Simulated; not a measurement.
Computed with an electronic-structure code, DFT PBE, scalar-relativistic, plane waves, PAW. Settings: cutoff 420 eV, Γ-centred meshes spaced at most about 0.3 Å⁻¹, and about 0.25 Å⁻¹ or finer for metals (2π included), Gaussian smearing. Spin is collinear in cells that carry moments; the others ran without spin or lost their moments.

Temperature and zero-point effects are left out.

Task: Order these relaxed structures of ZrTiSe3 by energy, lowest first, with the energy over the lowest of them.
A.
(parallel moments up to 2.0 μB)
```cif
data_structure
_symmetry_space_group_name_H-M 'Pm-3m'
_symmetry_Int_Tables_number 221
_cell_length_a 5.1769
_cell_length_b 5.1769
_cell_length_c 5.1769
_cell_angle_alpha 90.000
_cell_angle_beta 90.000
_cell_angle_gamma 90.000
_cell_volume 138.74
loop_
_atom_site_label
_atom_site_type_symbol
_atom_site_symmetry_multiplicity
_atom_site_Wyckoff_symbol
_atom_site_fract_x
_atom_site_fract_y
_atom_site_fract_z
_atom_site_occupancy
Zr1 Zr 1 a 0.00000 0.00000 0.00000 1
Ti1 Ti 1 b 0.50000 0.50000 0.50000 1
Se1 Se 3 d 0.00000 0.00000 0.50000 1
```

B.
(no moments)
```cif
data_structure
_symmetry_space_group_name_H-M 'Pm-3m'
_symmetry_Int_Tables_number 221
_cell_length_a 4.8597
_cell_length_b 4.8597
_cell_length_c 4.8597
_cell_angle_alpha 90.000
_cell_angle_beta 90.000
_cell_angle_gamma 90.000
_cell_volume 114.77
loop_
_atom_site_label
_atom_site_type_symbol
_atom_site_symmetry_multiplicity
_atom_site_Wyckoff_symbol
_atom_site_fract_x
_atom_site_fract_y
_atom_site_fract_z
_atom_site_occupancy
Zr1 Zr 1 b 0.50000 0.50000 0.50000 1
Ti1 Ti 1 a 0.00000 0.00000 0.00000 1
Se1 Se 3 d 0.00000 0.50000 0.00000 1
```

C.
(parallel moments up to 1.5 μB)
```cif
data_structure
_symmetry_space_group_name_H-M 'P6/mmm'
_symmetry_Int_Tables_number 191
_cell_length_a 5.6741
_cell_length_b 5.6741
_cell_length_c 5.4067
_cell_angle_alpha 90.000
_cell_angle_beta 90.000
_cell_angle_gamma 120.000
_cell_volume 150.75
loop_
_atom_site_label
_atom_site_type_symbol
_atom_site_symmetry_multiplicity
_atom_site_Wyckoff_symbol
_atom_site_fract_x
_atom_site_fract_y
_atom_site_fract_z
_atom_site_occupancy
Zr1 Zr 1 b 0.00000 0.00000 0.50000 1
Ti1 Ti 1 a 0.00000 0.00000 0.00000 1
Se1 Se 3 g 0.50000 0.00000 0.50000 1
```

Result: B (0 meV/atom), A (51 meV/atom), C (754 meV/atom). Forms: B cubic perovskite type, Pm-3m; A cubic perovskite type, Pm-3m; C P6/mmm. Counting Se atoms around Ti and Zr (those within 1.25 times the shortest such distance or 1.15 times the sum of covalent radii, 1.27 where that leaves under three; the shortest distance is added where it exceeds 1.18 times the sum of covalent radii): B has Zr 12, Ti 6; A has Zr 6, Ti 12 from 3.7 Å; C has Zr 6, Ti 12 from 3.9 Å. All come from invented guesses. The lowest form computed is the arrangement of B with parallel moments up to 1.2 μB (Pm-3m), 26 meV/atom below it.

The magnetic state reached may not be the lowest. Cells relaxed within their symmetry can be saddle points. Some candidate types were left out of the draw beforehand, so a known form may be missing.
